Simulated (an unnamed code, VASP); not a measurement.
# Si54H16O7F2 (HO:Si(111) with 2 of its OH changed to F): VASP beside the unnamed code, part 3 of 3

Wanted: the spread between two codes on one cell, functional and k mesh. The cell is taken from a series of runs on this material, whose earlier steps may have relaxed, scaled, displaced or heated it; both programs get it as it stands.

VASP 6.6.1 and the unnamed code.

So far: unnamed code: single point, RPBE with D3(BJ), pair 1; Comparison; VASP: single point, RPBE with D3(BJ), pair 2; the unnamed code: single point, RPBE with D3(BJ), pair 2; Side by side; the unnamed code: single point, RPBE with D3(BJ), pair 3.

## Step 9: VASP: single point, RPBE with D3(BJ), pair 3

Level of this step: RPBE with D3(BJ); plane waves and PAW (Si, H, O, F) (VASP).

The same cell, functional, mesh and smearing now go to VASP, with its own data sets.

The input, INCAR:

```
SYSTEM = Si54H14O5F4
PREC = Accurate
ENCUT = 520
EDIFF = 1E-06
NELM = 120
ISMEAR = -1
SIGMA = 0.025
LREAL = Auto
ALGO = Normal
GGA = RP
IVDW = 12
NBANDS = 200
LORBIT = 11
LWAVE = .FALSE.
LCHARG = .FALSE.
ISIF = 2
LASPH = .TRUE.
GGA_COMPAT = .FALSE.
EFERMI = MIDGAP
NCORE = 2
```

The input, POSCAR:

```
Si54H14O5F4
1.0
   11.6036200000      0.0000000000      0.0000000000
   -5.8018100000     10.0490300000      0.0000000000
    0.0000000000      0.0000000000     26.7011300000
Si H O F
54 14 5 4
Direct
    0.0000000000      0.0000000000      0.0928800000
    0.2222200000      0.1111100000      0.1224500000
    0.2219200000      0.1106800000      0.2097500000
    0.1110100000      0.2220100000      0.2380100000
    0.1096900000      0.2212200000      0.3258600000
    0.0010300000      0.9990200000      0.3544000000
    0.0000000000      0.3333300000      0.0928800000
    0.2222200000      0.4444400000      0.1224500000
    0.2224600000      0.4443100000      0.2098500000
    0.1112500000      0.5555300000      0.2377500000
    0.1104800000      0.5547300000      0.3254800000
    0.0001200000      0.3330900000      0.3543000000
    0.0000000000      0.6666700000      0.0928800000
    0.2222200000      0.7777800000      0.1224500000
    0.2221900000      0.7777500000      0.2097000000
    0.1113400000      0.8886800000      0.2383600000
    0.1116500000      0.8882500000      0.3263300000
    0.9999900000      0.6651600000      0.3541500000
    0.3333300000      0.0000000000      0.0928800000
    0.5555600000      0.1111100000      0.1224500000
    0.5558100000      0.1109800000      0.2095700000
    0.4445500000      0.2221500000      0.2372400000
    0.4439100000      0.2211500000      0.3248200000
    0.3347600000      0.9998100000      0.3541100000
    0.3333300000      0.3333300000      0.0928800000
    0.5555600000      0.4444400000      0.1224500000
    0.5554600000      0.4445400000      0.2096100000
    0.4445900000      0.5554300000      0.2384300000
    0.4444600000      0.5554900000      0.3267100000
    0.3326400000      0.3316300000      0.3527800000
    0.3333300000      0.6666700000      0.0928800000
    0.5555600000      0.7777800000      0.1224500000
    0.5557500000      0.7775600000      0.2098400000
    0.4444600000      0.8887300000      0.2376600000
    0.4451200000      0.8893600000      0.3253400000
    0.3327700000      0.6671900000      0.3531400000
    0.6666700000      0.0000000000      0.0928800000
    0.8888900000      0.1111100000      0.1224500000
    0.8889200000      0.1110900000      0.2096800000
    0.7778400000      0.2221600000      0.2377200000
    0.7781400000      0.2217100000      0.3253900000
    0.6665900000      0.9997100000      0.3543000000
    0.6666700000      0.3333300000      0.0928800000
    0.8888900000      0.4444400000      0.1224500000
    0.8890500000      0.4442000000      0.2095800000
    0.7778600000      0.5554800000      0.2372100000
    0.7787600000      0.5560200000      0.3247600000
    0.6667600000      0.3332300000      0.3519200000
    0.6666700000      0.6666700000      0.0928800000
    0.8888900000      0.7777800000      0.1224500000
    0.8893400000      0.7781400000      0.2097600000
    0.7780200000      0.8890300000      0.2380600000
    0.7787400000      0.8903100000      0.3259300000
    0.6683200000      0.6672900000      0.3527800000
    0.0000000000      0.0000000000      0.0374500000
    0.9685400000      0.0327600000      0.4359700000
    0.0000000000      0.3333300000      0.0374500000
    0.9872800000      0.3876300000      0.4351900000
    0.0000000000      0.6666700000      0.0374500000
    0.9611200000      0.6936000000      0.4355700000
    0.3333300000      0.0000000000      0.0374500000
    0.3060600000      0.0379600000      0.4356000000
    0.3333300000      0.3333300000      0.0374500000
    0.3333300000      0.6666700000      0.0374500000
    0.6666700000      0.0000000000      0.0374500000
    0.6099700000      0.0107000000      0.4350400000
    0.6666700000      0.3333300000      0.0374500000
    0.6666700000      0.6666700000      0.0374500000
    0.0094200000      0.9908800000      0.4171000000
    0.0064800000      0.3268300000      0.4168900000
    0.0011000000      0.6509500000      0.4166900000
    0.3492200000      0.9986200000      0.4166600000
    0.6722900000      0.9933500000      0.4169000000
    0.3330400000      0.3253100000      0.4140300000
    0.3327100000      0.6676900000      0.4143000000
    0.6680600000      0.3320700000      0.4133300000
    0.6746600000      0.6667800000      0.4140300000
```

The input, KPOINTS:

```
Automatic mesh
0
Gamma
1 1 1
0 0 0
```

Potentials, in the order of the species: Si, H, O and F (PBE family, release 64).

Started as:

```bash
$ mpirun -np 8 vasp_gam
```

Numbers of over 12 decimals in the logs are rounded to 6 here.

What it wrote:

```text
[banner, memory and clock lines left out]
running    8 mpi-ranks, on    1 nodes
[...]
[... a notice as in an earlier step ...]

 LDA part: xc-table for (Slater+PW92), standard interpolation
 POSCAR, INCAR and KPOINTS ok, starting setup
[...]
entering main loop
       N       E                     dE             d eps       ncg     rms          rms(c)
DAV:   1     0.203151957183E+04    0.20315E+04   -0.11600E+05   400   0.116E+03
DAV:   2    -0.920011913774E+02   -0.21235E+04   -0.20072E+04   488   0.232E+02
DAV:   3    -0.383444673932E+03   -0.29144E+03   -0.28726E+03   528   0.852E+01
DAV:   4    -0.394432002763E+03   -0.10987E+02   -0.10933E+02   488   0.185E+01
[...]
DAV:  30    -0.377064872646E+03   -0.79721E-05   -0.12195E-07   320   0.775E-04    0.453E-04
DAV:  31    -0.377064875663E+03   -0.30174E-05   -0.76962E-08   328   0.549E-04    0.378E-04
DAV:  32    -0.377064875966E+03   -0.30298E-06   -0.13763E-08   272   0.403E-04
   1 F= -.43633206E+03 E0= -.43633206E+03  d E =-.736443E-09
```

OUTCAR, selected parts (step 9):

```text
  FREE ENERGIE OF THE ION-ELECTRON SYSTEM (eV)
  ---------------------------------------------------
  free  energy   TOTEN  =      -436.3320580613 eV

  energy  without entropy=     -436.3320580605  energy(sigma->0) =     -436.33205806

[... 1 part as in an earlier step ...]
```

## Step 10: Comparison

Compared:

| quantity | unnamed code | VASP | difference |
| --- | --- | --- | --- |
| gap on the k mesh (eV) | 1.128 | 1.125 | +0.002 |

Forces on 10 of the 77 atoms, those with the largest forces and the largest differences (eV/Å; atoms numbered as in POSCAR):

| atom | unnamed code x, y, z | VASP x, y, z |
| --- | --- | --- |
| Si7 | -0.011, -0.002, 1.089 | -0.011, -0.002, 1.081 |
| Si13 | 0.001, -0.001, 1.082 | 0.002, -0.001, 1.074 |
| Si19 | 0.002, 0.000, 1.082 | 0.002, 0.000, 1.074 |
| Si25 | 0.002, 0.005, 1.081 | 0.002, 0.005, 1.073 |
| Si30 | -0.007, -0.002, -0.478 | -0.012, 0.006, -0.638 |
| Si31 | -0.002, 0.001, 1.088 | -0.002, 0.001, 1.080 |
| Si36 | -0.005, 0.003, -0.464 | -0.006, 0.003, -0.630 |
| Si37 | -0.004, 0.010, 1.089 | -0.004, 0.010, 1.081 |
| Si43 | 0.005, -0.003, 1.095 | 0.005, -0.003, 1.087 |
| Si54 | -0.002, 0.008, -0.478 | -0.011, 0.008, -0.638 |

The forces differ by 35 meV/Å r.m.s., which is 13.5 % of the r.m.s. force of 0.261 eV/Å (both taken over all components). A gap on the mesh is an upper bound, since the band edges may lie between its points. Where the cell holds vacuum, a pressure given here is an average over it and none of the material.

## Step 11: Outcome

```
r.m.s. force difference (single point, RPBE with D3(BJ), pair 1) : 12 % of the r.m.s. force
r.m.s. force difference (single point, RPBE with D3(BJ), pair 2) : 13 % of the r.m.s. force
r.m.s. force difference (single point, RPBE with D3(BJ), pair 3) : 14 % of the r.m.s. force
```

**Reading.** The r.m.s. force difference is 14 % of the r.m.s. force (single point, RPBE with D3(BJ), pair 3), beyond the 3 % picked in this series as the mark of a large difference. What causes the difference of the single point, RPBE with D3(BJ), pair 1 pair stays open here. What causes the difference of the single point, RPBE with D3(BJ), pair 2 pair stays open here. What causes the difference of the single point, RPBE with D3(BJ), pair 3 pair stays open here. 2 further pairs of this series are not shown here. Such differences can come from data sets, numerical settings and the points named under the comparisons, not from the functional's error against experiment.

[Lines on the potential files, build, host, timing and source positions are cut from VASP's logs without a mark.]

[Logs are printed without paths, hosts, clocks, repeated set-up lines and the standing remarks that a program may print on its own settings, such as how far it seeks lower states.]

[Hosts, paths, dates, database ids (printed as entryN), source tags and the programs' standing remarks are cut or masked in the printed files.]

[VASP runs that did not converge can be left out without a line of their own.]
